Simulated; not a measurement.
All numbers below come from an electronic-structure code, DFT PBE, scalar-relativistic, plane waves, PAW. Several structures of Ba2Nb2SiN2 from a search were relaxed, and the powder pattern of one of them was computed from 10° to 70° in 2θ (λ = 1.5406 Å).

Cu Kα1 powder pattern (kinematic, no thermal factors).
```
2θ (°)  relative intensity
 17.19                   2
 22.37                   4
 23.49                   3
 25.28                   7
 27.39                  68
 28.08                  64
 29.29                 100
 29.32                  65
 33.89                   1
 34.78                  78
 37.38                   2
 38.42                   2
 39.09                   2
 45.66                  42
 46.55                  40
 48.05                  19
 50.40                  10
 51.64                  10
 51.91                  15
 51.97                  23
 55.06                   2
 56.52                  10
 56.89                  15
 57.65                  15
 58.05                   9
 59.69                  15
 60.06                  14
 60.74                  16
 60.81                   8
```

Question: Which structure gives it?
A. Space group C2/m (No. 12), monoclinic, a = 7.571 Å, b = 7.039 Å, c = 6.091 Å, β = 91.6°. Ba on its first site is surrounded by 2 N at 2.80 Å, 2 Si at 3.05 Å, 2 Ba at 3.52 Å, 2 Ba at 3.79 Å and 8 Nb at 3.95–4.03 Å; around Nb lie 2 N at 2.04 Å, 2 Si at 2.58 Å, 2 Nb at 3.52 Å, 2 Nb at 3.79 Å and 8 Ba at 3.95–4.03 Å; Si has 2 N at 2.12 Å, 4 Nb at 2.58 Å and 2 Ba at 3.05 Å; N is surrounded by 2 Nb at 2.04 Å, 1 Si at 2.12 Å and 2 Ba at 2.74–2.80 Å; 1 more site not described.
B. Space group P4mm (No. 99), tetragonal, a = 5.057 Å, c = 6.598 Å. Ba on its first site has 4 N at 2.66 Å, 2 Si at 3.22–3.38 Å, 4 Ba at 3.59 Å and 4 Nb at 3.66 Å; around Nb lie 1 N at 1.81 Å, 2 Si at 2.63 Å, 4 Nb at 3.58 Å, 2 Ba at 3.66 Å and 2 Ba at 3.90 Å; Si is surrounded by 4 Nb at 2.63 Å and 2 Ba at 3.22–3.38 Å; N has 1 Nb at 1.81 Å and 4 Ba at 2.66–2.78 Å; 1 more site not described.
C. Space group P-3m1 (No. 164), trigonal, a = 4.395 Å, c = 12.281 Å. Ba has 3 N at 2.66 Å, 1 Si at 3.47 Å and 3 Nb at 3.66 Å; Nb has 1 N at 1.86 Å, 3 Si at 2.67 Å, 3 Nb at 3.03 Å and 3 Ba at 3.66 Å; Si has 6 Nb at 2.67 Å and 2 Ba at 3.47 Å; around N lie 1 Nb at 1.86 Å and 3 Ba at 2.66 Å.

Answer: A. Its strongest line, at 2θ = 29.29°, has d = λ/(2 sin θ) = 3.047 Å and is the (0 2 1) reflection of the conventional C2/m cell with a = 7.571 Å, b = 7.039 Å, c = 6.091 Å, β = 91.6°. The others have their strongest lines at 27.5° (P-3m1); 28.4° (P4mm). In energy it lies 515 meV/atom above the lowest of those shown.

These are computed cells and needn't be stable.

Timing: 3 of the runs behind this (PBE cell relaxation; inputs of 7 atoms) took 2.6 to 4.9 min of wall time each, on one thread of Arm Neoverse V1. Launch command: `dft run input.yaml --threads 1 --pin off --max-ram 2560MiB --backend cpu --events-out ev --progress --plain --runs-dir out`. The hosts were shared, and the program was a development build.
